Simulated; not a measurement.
## RbCl: phonons across the zone

The calculation used DFT PBE, scalar-relativistic, plane waves, PAW. Cutoff 420 eV, 6×6×4 k-points (Γ-centred), fixed occupations. No spin polarisation. Phonons by linear response, acoustic sum rule imposed.

Relaxed structure:
```
CELL_PARAMETERS angstrom
4.61351 0.00000 0.00000
-2.30676 3.99542 0.00000
0.00000 0.00000 8.13072
ATOMIC_POSITIONS crystal
Rb 0.33333 0.66667 0.75000
Rb 0.66667 0.33333 0.25000
Cl 0.00000 0.00000 0.00000
Cl 0.00000 0.00000 0.50000
```

It was reached by relaxing an invented guess, and it needn't be the stable form of this composition. The q mesh is coarse, so values between its points are rough.

Force constants from linear response on a 2×2×1 q mesh.

Question: Is the structure dynamically stable on the q mesh?

Answer: Yes, on this mesh: no mode is imaginary.

Question: Give the frequencies (cm⁻¹) at the zone-boundary points of high symmetry (interpolated where a point lies off the q mesh).

Answer:
```json
{"point": "M", "q": "0.500 0.000 0.000", "frequencies": "39 53 59 63 68 88 91 92 101 110 126 136"}
{"point": "K", "q": "0.333 0.333 0.000", "frequencies": "55 56 56 72 72 81 89 102 102 113 113 131"}
{"point": "A", "q": "0.000 0.000 0.500", "frequencies": "34 34 34 34 64 64 93 93 93 93 160 160"}
{"point": "L", "q": "0.500 0.000 0.500", "frequencies": "48 48 57 57 83 83 96 96 113 113 120 120"}
{"point": "H", "q": "0.333 0.333 0.500", "frequencies": "58 58 67 67 71 71 105 105 110 110 113 113"}
```

The PBE phonon run behind this took 2.8 min (wall time) on one thread of Arm Neoverse V2, with a peak memory of 0.84 GiB. The command was `dft run input.yaml --threads 1 --pin off --max-ram 2048MiB --backend cpu --events-out ev --progress --plain --runs-dir out`. The host was shared with other jobs. The program was a development build.
